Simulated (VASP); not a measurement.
SnS:

```
CELL_PARAMETERS angstrom
2.28523 -2.75952 0.00000
2.28523 2.75952 0.00000
0.00000 0.00000 3.61376
ATOMIC_POSITIONS crystal
Sn 0.00000 0.00000 0.00000
S 0.50000 0.50000 0.50000
```

The cell was built by a generator and needn't be a form met in nature.

Base run:

- Program: VASP 6.6.1
- Functional: revPBE
- Potentials or basis: VASP PAW PBE potentials, release 64 (Sn_d, S)
- Cutoff: 520 eV
- k mesh: 8 × 8 × 7
- Occupations: fermi-dirac, width 0.05 eV
- Spin: no spin polarisation

Its results: pressure 1.6 GPa.

Task: The run is repeated on the same cell with these changes: functional from revPBE to B3LYP; k mesh from 8 × 8 × 7 to 4 × 4 × 4. What comes out?

Result: Pressure 2.8 GPa.

Several settings changed at once, so the effect can't be laid on one alone.

Caveats: some runs use coarse meshes; the PAW data sets were made with another functional, which shifts forces and pressure a little.

Run times: of two timed runs behind this (inputs of 2 atoms), the shorter took 48 s of wall time and the longer 32 min, on one MPI rank of Intel Xeon 6975P-C (Granite Rapids) or Intel Xeon Platinum 8259CL (Skylake/Cascade Lake). The hosts were shared, so the times are rough.
